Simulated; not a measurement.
Elements on the sites of an ideal rutile lattice, at a guessed lattice constant:

```
CELL_PARAMETERS angstrom
3.89555 -3.89555 0.00000
-3.89555 -3.89555 0.00000
0.00000 3.89555 -5.06421
ATOMIC_POSITIONS crystal
O 0.75000 0.44500 0.50000
O 0.50000 0.19500 0.00000
O 0.25000 0.94500 0.50000
O 0.00000 0.69500 0.00000
O 0.75000 0.05500 0.50000
O 0.50000 0.80500 0.00000
O 0.25000 0.55500 0.50000
O 0.00000 0.30500 0.00000
O 0.93000 0.12500 0.25000
O 0.68000 0.87500 0.75000
O 0.43000 0.62500 0.25000
O 0.18000 0.37500 0.75000
O 0.32000 0.12500 0.25000
O 0.07000 0.87500 0.75000
O 0.82000 0.62500 0.25000
O 0.57000 0.37500 0.75000
Si 0.50000 0.50000 0.00000
Si 0.12500 0.62500 0.25000
Si 0.87500 0.37500 0.75000
Ge 0.75000 0.75000 0.50000
Ge 0.25000 0.25000 0.50000
Ge 0.00000 0.00000 0.00000
Ge 0.62500 0.12500 0.25000
Ge 0.37500 0.87500 0.75000
```

Cell and atoms were relaxed without symmetry on coarser meshes and computed once more. Theory: DFT PBE, scalar-relativistic, plane waves, PAW.

Cutoff 420 eV; k points 4×4×4 on the computed 24-atom cell (Γ-centred); Gaussian smearing, width 0.02 eV; no spin polarisation.

The relaxation ran on 3×3×3 k points with a smearing of 0.1 eV, from sites shaken by 0.02 Å.

What does the relaxation give?

A volume of 9.09 Å³/atom and a gap on the mesh of 2.27 eV. It lies 1.94 eV/atom below the elements' standard states (static lattices, no corrections for gases). The atoms leave their sites by 0.06 Å (root mean square) and 0.11 Å at most, and the cell stretches by up to 0.8 % at fixed volume.

```
CELL_PARAMETERS angstrom
4.39254 -4.39265 0.00000
-4.39801 -4.39812 0.00000
0.00273 4.39538 -5.64800
ATOMIC_POSITIONS crystal
O 0.75937 0.44743 0.51826
O 0.50025 0.20215 0.00001
O 0.24112 0.92917 0.48175
O 0.00024 0.68426 0.00000
O 0.75936 0.07114 0.51826
O 0.50024 0.79817 0.00001
O 0.24111 0.55289 0.48175
O 0.00024 0.31606 0.00001
O 0.93022 0.12557 0.25084
O 0.67939 0.87474 0.74917
O 0.42473 0.61881 0.23731
O 0.18742 0.38150 0.76269
O 0.32111 0.12559 0.25084
O 0.07027 0.87475 0.74917
O 0.81309 0.61883 0.23732
O 0.57577 0.38150 0.76269
Si 0.50025 0.50014 0.00000
Si 0.12121 0.62114 0.24198
Si 0.87923 0.37917 0.75804
Ge 0.74758 0.74748 0.49467
Ge 0.25290 0.25281 0.50533
Ge 0.00026 0.00016 0.00000
Ge 0.62711 0.12701 0.25373
Ge 0.37338 0.87329 0.74628
```

Cost: 2 runs of about 6.9 core-minutes in all (earlier runs that led there not counted), on Intel Xeon Platinum 8488C (Sapphire Rapids) (shared hosts).